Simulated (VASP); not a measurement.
# H2W45 in VASP: settings compared, part 2 of 3

VASP 6.6.1. The steps go on from the part before.

**3. Single point, optB86b-vdW**

File INCAR:

```
AGGAC = 0.0 ; ALGO = Fast
EDIFF = 1E-7 ; ENCUT = 400
GGA = MK ; ISIF = 2
ISMEAR = 1 ; ISYM = 0
LASPH = True ; LCHARG = False
LREAL = Auto ; LUSE_VDW = True
LWAVE = False ; NELM = 100
PARAM1 = 0.1234 ; PARAM2 = 1.0
PREC = Accurate ; SIGMA = 0.1
```

File KPOINTS:

```
k-points
0
Gamma
  4 4 1
```

File POSCAR:

```
H2W45
1.0
    9.4800000000      0.0000000000      0.0000000000
    0.0000000000      9.4800000000      0.0000000000
    0.0000000000      0.0000000000     22.8200000000
W H
45 2
Direct
    0.0000000000      0.0000000000      0.1096000000
    0.3333000000      0.0000000000      0.1096000000
    0.6667000000      0.0000000000      0.1096000000
    0.0000000000      0.3333000000      0.1096000000
    0.3333000000      0.3333000000      0.1096000000
    0.6667000000      0.3333000000      0.1096000000
    0.0000000000      0.6667000000      0.1096000000
    0.3333000000      0.6667000000      0.1096000000
    0.6667000000      0.6667000000      0.1096000000
    0.1667000000      0.1667000000      0.1788000000
    0.5000000000      0.1667000000      0.1788000000
    0.8333000000      0.1667000000      0.1788000000
    0.1667000000      0.5000000000      0.1788000000
    0.5000000000      0.5000000000      0.1788000000
    0.8333000000      0.5000000000      0.1788000000
    0.1667000000      0.8333000000      0.1788000000
    0.5000000000      0.8333000000      0.1788000000
    0.8333000000      0.8333000000      0.1788000000
    0.0000000000      0.9993000000      0.2484000000
    0.3337000000      0.0003000000      0.2481000000
    0.6663000000      0.0002000000      0.2455000000
    0.0000000000      0.3333000000      0.2481000000
    0.3332000000      0.3335000000      0.2457000000
    0.6663000000      0.3330000000      0.2481000000
    0.9997000000      0.6669000000      0.2453000000
    0.3333000000      0.6667000000      0.2481000000
    0.6673000000      0.6667000000      0.2484000000
    0.1704000000      0.1702000000      0.3171000000
    0.4991000000      0.1676000000      0.3211000000
    0.8293000000      0.1625000000      0.3170000000
    0.1657000000      0.5010000000      0.3198000000
    0.4965000000      0.4964000000      0.3171000000
    0.8375000000      0.5021000000      0.3177000000
    0.1647000000      0.8292000000      0.3177000000
    0.5041000000      0.8372000000      0.3171000000
    0.8336000000      0.8330000000      0.3212000000
    0.0258000000      0.0198000000      0.3861000000
    0.3112000000      0.9814000000      0.3858000000
    0.6641000000      0.0029000000      0.3807000000
    0.9820000000      0.3060000000      0.3835000000
    0.3278000000      0.3388000000      0.3803000000
    0.6854000000      0.3555000000      0.3858000000
    0.9975000000      0.6690000000      0.3810000000
    0.3602000000      0.6844000000      0.3835000000
    0.6470000000      0.6408000000      0.3861000000
    0.1681000000      0.9944000000      0.4436000000
    0.6713000000      0.4982000000      0.4436000000
```

Potentials or basis: VASP PAW PBE potentials, release 64 (W_sv, H).

Run with:

```console
cat potpaw_PBE.64/W_sv/POTCAR potpaw_PBE.64/H/POTCAR > POTCAR
mpirun -np 8 vasp_std > vasp.out
```

OUTCAR:

```text
EDIFF = 1E-7
   ENCUT = 400
   GGA = MK
   ISIF = 2
   ISMEAR = 1
   ISYM = 0
   LASPH = True
   LREAL = Auto
   NELM = 100
   PREC = Accurate

 ion  position               nearest neighbor table
   1  0.000  0.000  0.110-  10 2.74  12 2.74  16 2.74  18 2.74   2 3.16   3 3.16   4 3.16   7 3.16
                            19 3.17
   2  0.333  0.000  0.110-  10 2.74  16 2.74  11 2.74  17 2.74   5 3.16   8 3.16   1 3.16  20 3.16
                             3 3.16
   3  0.667  0.000  0.110-  12 2.74  18 2.74  17 2.74  11 2.74  21 3.10   9 3.16   1 3.16   6 3.16
                             2 3.16
   4  0.000  0.333  0.110-  10 2.74  12 2.74  13 2.74  15 2.74   5 3.16   6 3.16   1 3.16  22 3.16
                             7 3.16
   5  0.333  0.333  0.110-  10 2.74  11 2.74  13 2.74  14 2.74  23 3.11   4 3.16   2 3.16   8 3.16
                             6 3.16
   6  0.667  0.333  0.110-  12 2.74  11 2.74  15 2.74  14 2.74   3 3.16   4 3.16  24 3.16   9 3.16
                             5 3.16
   7  0.000  0.667  0.110-  16 2.74  18 2.74  13 2.74  15 2.74  25 3.10   9 3.16   1 3.16   8 3.16
                             4 3.16
   8  0.333  0.667  0.110-  16 2.74  13 2.74  17 2.74  14 2.74   2 3.16   7 3.16  26 3.16   9 3.16
                             5 3.16
   9  0.667  0.667  0.110-  18 2.74  17 2.74  15 2.74  14 2.74   3 3.16   7 3.16   6 3.16   8 3.16
[... 58 lines left out ...]
                            39 3.35  41 3.39
  39  0.664  0.003  0.381-  29 2.60  30 2.62  35 2.62  36 2.65  21 3.09  42 3.35  38 3.35  37 3.43
                            45 3.44
  40  0.982  0.306  0.383-  30 2.50  28 2.67  37 2.75  33 2.75  42 2.85  31 2.93  22 3.11  41 3.29
                            43 3.44
  41  0.328  0.339  0.380-  31 2.58  28 2.62  32 2.62  29 2.66  23 3.07  44 3.29  40 3.29  38 3.39
                            42 3.40
  42  0.685  0.355  0.386-  47 1.89  33 2.53  45 2.73  32 2.73  30 2.77  40 2.85  29 2.91  24 3.15
                            39 3.35  41 3.40
  43  0.998  0.669  0.381-  36 2.59  33 2.63  34 2.63  31 2.65  25 3.10  45 3.34  37 3.34  44 3.44
                            40 3.44
  44  0.360  0.684  0.383-  35 2.50  32 2.67  45 2.75  34 2.75  38 2.85  31 2.92  26 3.10  41 3.29
                            43 3.44
  45  0.647  0.641  0.386-  47 1.90  32 2.53  33 2.73  42 2.73  44 2.75  35 2.79  36 2.94  27 3.16
                            43 3.34  39 3.44
  46  0.168  0.994  0.444-  38 1.90  37 1.90
  47  0.671  0.498  0.444-  42 1.89  45 1.90

IMPORTANT INFORMATION: All symmetrisations will be switched off!
NOSYMM: (Re-)initialisation of all symmetry stuff for point group C_1.

----------------------------------------------------------------------------------------

                                     Primitive cell

  volume of cell :    2050.8425

  direct lattice vectors                    reciprocal lattice vectors
     9.480000000  0.000000000  0.000000000     0.105485232  0.000000000  0.000000000
     0.000000000  9.480000000  0.000000000     0.000000000  0.105485232  0.000000000
     0.000000000  0.000000000 22.820000000     0.000000000  0.000000000  0.043821209

  length of vectors
     9.480000000  9.480000000 22.820000000     0.105485232  0.105485232  0.043821209

  position of ions in fractional coordinates (direct lattice)
     0.000000000  0.000000000  0.109600000
     0.333300000  0.000000000  0.109600000
     0.666700000  0.000000000  0.109600000
     0.000000000  0.333300000  0.109600000
     0.333300000  0.333300000  0.109600000
     0.666700000  0.333300000  0.109600000
[... 39 lines left out ...]
     0.168100000  0.994400000  0.443600000
     0.671300000  0.498200000  0.443600000

  ion indices of the primitive-cell ions
   primitive index   ion index
                 1           1
                 2           2
                 3           3
[... 90 lines left out ...]
   NGXF,Y,Z  is equivalent  to a cutoff of  22.45, 22.45, 21.86 a.u.
 SYSTEM =  unknown system
   PREC   = accura    normal or accurate (medium, high low for compatibility)
   ISTART =      0    job   : 0-new  1-cont  2-samecut
   ICHARG =      2    charge: 1-file 2-atom 10-const
   ISPIN  =      1    spin polarized calculation?
   LNONCOLLINEAR =      F non collinear calculations
   LSORBIT =      F    spin-orbit coupling
   LASPH  =      T    aspherical Exc in radial PAW
   ENCUT  =  400.0 eV  29.40 Ry    5.42 a.u.  15.46 15.46 37.21*2*pi/ulx,y,z
   NELM   =    100;   NELMIN=  2; NELMDL= -5     # of ELM steps
   EDIFF  = 0.1E-06   stopping-criterion for ELM
   LREAL  =      T    real-space projection
   EDIFFG = 0.1E-05   stopping-criterion for IOM
   NSW    =      0    number of steps for IOM
   IBRION =     -1    ionic relax: 0-MD 1-quasi-New 2-CG
   NFREE  =      0    steps in history (QN), initial steepest desc. (CG)
   ISIF   =      2    stress and relaxation
   ISYM   =      0    0-nonsym 1-usesym 2-fastsym
   POTIM  = 0.5000    time-step for ionic-motion
   TEBEG  =    0.0;   TEEND  =   0.0 temperature during run
   PSTRESS=    0.0 pullay stress
   NELECT =     632.0000    total number of electrons
   NUPDOWN=      -1.0000    fix difference up-down
   EMIN   =  10.00;   EMAX   =-10.00  energy-range for DOS
   EFERMI =   0.00;   METHOD = LEGACY
   ISMEAR =     1;   SIGMA  =   0.10  broadening in eV -4-tet -1-fermi 0-gaus
   EFERMI_NEDOS =   21; number of points for ismear=-14 and -15
   IALGO  =     68    algorithm
   IMIX   =      4    mixing-type and parameters
     AMIX     =   0.40;   BMIX     =  1.00
     AMIX_MAG =   1.60;   BMIX_MAG =  1.00
  volume/ion in A,a.u.               =      43.63       294.46
  Fermi-wavevector in a.u.,A,eV,Ry     =   1.105783  2.089626 16.636594  1.222755
  Thomas-Fermi vector in A             =   2.242274
   LORBIT       =      0    0 simple, 1 ext, 2 COOP (PROOUT), +10 PAW based schemes
   GGA     = MK    functional components
   LHFCALC =     F    Hartree Fock is set to
   AEXX    =    0.0000 exact exchange contribution
   IVDW_NL    =     1    kernel type
   BPARAM     = 6.3000
   IVDW    =     0    specifies the selected vdW correction
   LEPSILON=     F    determine dielectric tensor
   LRPA    =     F    only Hartree local field effects (RPA)
 non-spin polarized calculation
 RMM-DIIS sequential band-by-band and
 Methfessel and Paxton  Order N= 1 SIGMA  =   0.10
  energy-cutoff  :      400.00
  volume of cell :     2050.84
 maximum number of plane-waves:     37327
 NGX is ok and might be reduce to    64
   NGX = 31   NGY = 31   NGZ = 75

 number of electron     632.0000008 magnetization

 Free energy of the ion-electron system (eV)
  ---------------------------------------------------
  ext. energy  EPLUGINS =         0.00000000
  ---------------------------------------------------
  free energy    TOTEN  =      -413.09996004 eV

  energy without entropy =     -413.08483748  energy(sigma->0) =     -413.09491919

 E-fermi :   1.1442     XC(G=0):  -6.2032

 val. band max:        1.1437138279   @ k =   0.0000   0.0000   0.0000
 cond. band min:       1.1451178271   @ k =   0.5000   0.0000   0.0000
 fundamental gap:      0.0014039993
 Fermi energy:         1.1441968437

 k-point     1 :       0.0000    0.0000    0.0000
  band No.  band energies     occupation
      1     -72.9937      2.00000
      2     -72.9742      2.00000
      3     -72.9627      2.00000
      4     -72.9444      2.00000
      5     -72.9436      2.00000
      6     -72.9389      2.00000
[... 3299 lines left out ...]
    327       1.5317     -0.00000
    328       1.7407     -0.00000
 [bands above 328 left out]

------------------------ aborting loop because EDIFF is reached ----------------------------------------

  FORCE on cell =-STRESS in cart. coord.  units (eV):
  Direction    XX          YY          ZZ          XY          YZ          ZX
  --------------------------------------------------------------------------------------
  -------------------------------------------------------------------------------------
  Total      -52.6747752    -52.6254509    -19.3371985      1.3020132     -0.1991272      0.2244585
  in kB      -41.1510536    -41.1125200    -15.1067772      1.0171702     -0.1555639      0.1753535
  external PRESSURE =     -32.4567836 kB  Pullay stress =       0.0000000 kB

 VOLUME and BASIS-vectors are now :
 -----------------------------------------------------------------------------
  energy-cutoff  :      400.00
  volume of cell :     2050.84
      direct lattice vectors                 reciprocal lattice vectors
     9.480000000  0.000000000  0.000000000     0.105485232  0.000000000  0.000000000
     0.000000000  9.480000000  0.000000000     0.000000000  0.105485232  0.000000000
     0.000000000  0.000000000 22.820000000     0.000000000  0.000000000  0.043821209

 POSITION                                       TOTAL-FORCE (eV/Angst)
 -----------------------------------------------------------------------------------
      0.00000      0.00000      2.50107        -0.161656     -0.145547      1.412027
      3.15968      0.00000      2.50107         0.171292      0.135806      1.408157
      6.32032      0.00000      2.50107        -0.019223      0.022440      1.187377
      0.00000      3.15968      2.50107         0.121329      0.153869      1.420480
      3.15968      3.15968      2.50107         0.000903     -0.003520      1.269977
      6.32032      3.15968      2.50107        -0.131815     -0.175214      1.405561
[... 39 lines left out ...]
      1.59359      9.42691     10.12295         0.003049     -0.002119      0.083486
      6.36392      4.72294     10.12295         0.004256      0.006451      0.089068
 -----------------------------------------------------------------------------------
    total drift:                               -0.000049     -0.017041      0.006128

  FREE ENERGIE OF THE ION-ELECTRON SYSTEM (eV)
  ---------------------------------------------------
  free  energy   TOTEN  =      -413.0999600431 eV

  energy  without entropy=     -413.0848374815  energy(sigma->0) =     -413.09491919

Total vdW correction in eV:     83.2939146
```

Wall time 38 min (8 MPI ranks of AMD EPYC 9R45 (Zen 5), shared host); peak memory 0.99 GiB.

Results:

- Free energy: -413.1000 eV
- Largest force: 1.457 eV/Å
- Band gap on the k mesh: none (metal or under the smearing width)

Forces on the atoms (eV/Å):
```
W   -0.162 -0.146  1.412
W    0.171  0.136  1.408
W   -0.019  0.022  1.187
W    0.121  0.154  1.420
W    0.001 -0.004  1.270
W   -0.132 -0.175  1.406
W   -0.023  0.025  1.229
W   -0.159 -0.119  1.417
W    0.149  0.161  1.411
W   -0.044 -0.060 -1.422
W   -0.042  0.032 -1.329
W    0.023  0.001 -1.457
W    0.005 -0.014 -1.406
W    0.055  0.045 -1.427
W   -0.041 -0.060 -1.397
W    0.057  0.050 -1.398
W   -0.009 -0.017 -1.454
W    0.039 -0.034 -1.302
W   -0.009  0.004  0.003
W    0.013  0.005 -0.007
W    0.009  0.006  0.129
W    0.002  0.014  0.003
W   -0.003 -0.002 -0.049
W    0.003 -0.013 -0.010
W    0.004  0.004  0.166
W   -0.001 -0.004 -0.002
W    0.003  0.005  0.006
W   -0.004 -0.010  0.052
W   -0.001 -0.001  0.048
W   -0.046 -0.037  0.050
W   -0.055  0.043  0.019
W    0.001 -0.010  0.059
W    0.046  0.033  0.076
W   -0.057 -0.050  0.081
W    0.033  0.063  0.055
W   -0.022  0.030  0.067
W   -0.191 -0.221 -0.037
W    0.159 -0.014 -0.041
W    0.008 -0.025 -0.175
W    0.024  0.175  0.045
W    0.014 -0.014  0.026
W    0.008 -0.170 -0.044
W    0.004  0.005 -0.268
W   -0.149 -0.013  0.039
W    0.210  0.193 -0.034
H    0.003 -0.002  0.083
H    0.004  0.006  0.089
```

Levels at points of the mesh, in eV from the Fermi level:
```
           k point  band 314  band 315  band 316  band 317  band 318  band 319
(0.00, 0.00, 0.00)     -0.06     -0.01     -0.01      0.00      0.01      0.02
(0.50, 0.00, 0.00)     -0.20     -0.11     -0.05      0.00      0.11      0.16
(0.00, 0.50, 0.00)     -0.20     -0.11     -0.05      0.00      0.11      0.16
(0.50, 0.50, 0.00)     -0.09     -0.07     -0.07      0.07      0.10      0.11
```

Caveat: the PAW data sets were made with another functional, which shifts forces and pressure a little.

[end of part 2 of 3]
